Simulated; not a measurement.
# Kick test of a cell of Ni₃Pt

The structure comes from a generated guess, relaxed at this level; another structure or a mixture of phases may lie lower.

Computed with an electronic-structure code, DFT PBE, scalar-relativistic, plane waves, PAW. Cutoff 420 eV; k points 18×14×10 on the computed 4-atom cell (Γ-centred); Gaussian smearing, width 0.10 eV; collinear spin from starting moments 0.8 0.8 0.8 0.4 μB.

The cell below (4 atoms, space group Pmmm (No. 47)) is relaxed within its symmetry.

```
Ni Pt
1.0
     2.64057    0.00000    0.00000
     0.00000    3.57385    0.00000
     0.00000    0.00000    5.19123
Ni Pt
3 1
Direct
  0.00000 0.00000 0.00000
  0.50000 0.50000 0.23623
  0.50000 0.50000 0.76377
  0.00000 0.00000 0.50000
```

For the test a repeat of it with 8 atoms (edges 2.64, 3.57, 10.38 Å) was strained at random (σ = 1.5 % a component), the atoms were moved at random (σ = 0.05 Å), and all was relaxed again on a coarse 8×6×2 mesh (in the run’s order of axes) with 0.20 eV smearing, with no symmetry imposed.

Spin–orbit coupling, which can matter for Pt, is left out. Another magnetic order may lie lower.

Task: Is the structure stable against such a distortion?

Result: It returns, within 1 meV/atom of the unmoved cell on that mesh and with the same symmetry when read at 0.1 Å. No instability shows in this cell; modes of other wave vectors, which need another repeat, aren't tested.

Wall-clock times, where recorded: PBE single point (8 atoms), 44 s; PBE cell relaxation (2 runs, 4 to 8 atoms), 7.9 to 11 min each. They ran on 4 threads of Intel Xeon at 2.5 GHz (Skylake/Cascade Lake). The times give a sense of scale, and aren't a controlled comparison. The hosts were shared, so the times are rough. The program was a development build.
